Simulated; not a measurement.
An input:

```yaml
crystal:
  lattice:
    - [-1.9205262952, 1.9205262952, 1.9205262952]
    - [1.9205262952, -1.9205262952, 1.9205262952]
    - [1.9205262952, 1.9205262952, -1.9205262952]
  atoms:
    - { symbol: Lu, position: [0.0, 0.0, 0.0] }
hamiltonian:
  xc: lda
  pseudopotentials:
    kind: paw
    paw:
      Lu: "pseudopotentials/Lu.paw"
basis:
  ecutwfc: 420
  fft_grid_basis: typed
kpoints:
  mp_grid: { grid: [13, 13, 13], shift: [0, 0, 0] }
magnetization:
  spin_polarized: false
scf:
  occupations: { method: fermi_dirac, width: 0.1 }
  lower_state_search: "off"
output:
  stress: true
```

Output

```
Warning: the record states the generating functional pbe (its physics header spells it `PBE`), which answers neither for hamiltonian.xc's functional nor for the lda family's — results may be inconsistent (PPs are generated against a specific XC)
Engine: dft, aarch64-unknown-linux-gnu
Pseudopotentials: kind: paw
Pseudopotential: Lu, paw, valence charge 25, recommended cutoff 420 eV (normal) 
Functional definition: SPW92
  exchange = slater_x
  correlation = pw_c
Crystal: 1 atoms, lattice volume = 28.335 Å³
Basis set: ecut = 420 eV, 555 PW (Γ)
Bands: 17, of which v1, the nominal top of the filled ones, is band 13 counted from 1 (12 counted from 0)
Symmetry: 48 space group operations
Space group: Im-3m (ITA 229), of the structure as read, at distance tolerance 3.0e-5 Å
k-points: 84 of 2197
Non-local potential: Lu, projectors of the file, l = 0: 3, l = 1: 2, l = 2: 2, l = 3: 3
PAW form: soft (Blöchl's): semilocal exchange-correlation on the pseudo side does not see the compensation charge
PAW frozen core: Lu, regenerated for the run's functional, and the local potential with it (the file was generated under x = pbe(κ = 0.804, μ = 0.2195149727645171), c = pbe(β = 0.06672455060314922))
PAW one-centre angular grid: Lu, 590 points (default); XC on 64 Gauss nodes
Initial density: superposition of atomic densities (neutral atoms: chi_scale 0, normalization atom), corrected by the library's trained network
Initial wavefunctions: pseudopotential atomic-orbital guess
Functional: x = slater, c = lda
SCF iter   1: F=—  HF=-14492.844305 eV  |F-HF|=—  |Δ(HF+E_count)|=         —  Δρ=3.48e-3  dr2=2.15e-3  ethr=1.77e-3  ⟨swp⟩=5.3  Hψ=7920  notcnv=0
SCF iter   2: F=—  HF=-14492.842389 eV  |F-HF|=—  |Δ(HF+E_count)|=   1.92e-3  Δρ=2.89e-3  dr2=1.46e-3  ethr=8.59e-6  ⟨swp⟩=3.4  Hψ=4441  notcnv=0
SCF iter   3: F=—  HF=-14492.840977 eV  |F-HF|=—  |Δ(HF+E_count)|=   1.41e-3  Δρ=1.77e-3  dr2=6.73e-4  ethr=5.86e-6  ⟨swp⟩=2.8  Hψ=2964  notcnv=0
SCF iter   4: F=—  HF=-14492.840967 eV  |F-HF|=—  |Δ(HF+E_count)|=   9.30e-6  Δρ=4.96e-4  dr2=8.09e-5  ethr=2.69e-6  ⟨swp⟩=2.1  Hψ=2448  notcnv=0
SCF iter   5: F=—  HF=-14492.840917 eV  |F-HF|=—  |Δ(HF+E_count)|=   5.05e-5  Δρ=1.57e-4  dr2=3.77e-6  ethr=3.24e-7  ⟨swp⟩=2.4  Hψ=2648  notcnv=0
SCF iter   6: F=—  HF=-14492.840916 eV  |F-HF|=—  |Δ(HF+E_count)|=   4.43e-7  Δρ=4.59e-5  dr2=2.27e-7  ethr=1.51e-8  ⟨swp⟩=3.2  Hψ=3114  notcnv=0
SCF iter   7: F=—  HF=-14492.840914 eV  |F-HF|=—  |Δ(HF+E_count)|=   2.73e-6  Δρ=1.82e-5  dr2=1.91e-8  ethr=4.00e-10  ⟨swp⟩=7.4  Hψ=8153  notcnv=0
SCF iter   8: F=-14492.840914 eV  HF=-14492.840914 eV  |F-HF|=4.90e-9  |Δ(HF+E_count)|=   1.65e-7  Δρ=1.97e-6  dr2=3.26e-10  ethr=7.65e-11  ⟨swp⟩=5.9  Hψ=6564  notcnv=0
SCF 1 converged in 8 iterations: F = -14492.840914 eV  dr2 = 3.26e-10
SCF converged after 8 iterations
Free energy (F): -14492.840914 eV
Harris-Foulkes:  -14492.840914 eV  (|F-HF|=4.90e-9)
Internal energy: -14492.769597 eV  (E = F + TS)
E sigma→0 (E₀):  -14492.805255 eV
Entropy (-TS):   -0.071316 eV (-71.316 meV/atom)
Fermi energy:    13.983070 eV
--- Per-component energies (eV) ---
  E_band       = -1.429146
  E_kinetic    = 418.750892
  E_local      = -6677.242042  (includes V_loc(G=0)·N_el)
  E_nonlocal   = 588.535880
  E_hartree    = 2790.853829
  E_xc         = -215.659818
  E_vxc        = -256.939729  (∫ρ·V_xc dr)
  E_paw        = -7136.873963  (= ΣΔE_a)
  E_vpaw       = 343.758669  (= ΣTr[D̂ρ^β])
  E_aug_tail   = 0.000028  (compensation charges beyond the density's cutoff)
  E_ewald      = -4263.453039
  E_core_change = 2.318635  (= ΣΔE_core)
  E_smearing   = -0.071316  (= −TS)
  E_closure    = -0.000000  (closes the sum)
  Σ components = -14492.840914   (vs F -14492.840914, Δ=0.00e0)
--- Stress (GPa, compression-positive) ---
       -3.382475      -0.000000      -0.000000
        0.000000      -3.382475      -0.000000
        0.000000      -0.000000      -3.382475
  P = ⅓ Tr σ = -3.3825 GPa (-33.825 kbar)
```

Command:

```sh
dft run input.yaml --threads 2 --pin off --max-ram 5120MiB --backend cpu --events-out ev --progress --plain --runs-dir out
```

On 2 threads of Arm Neoverse V1 (shared host) this took about 1.6 s of wall time and 2.8 s of CPU time.
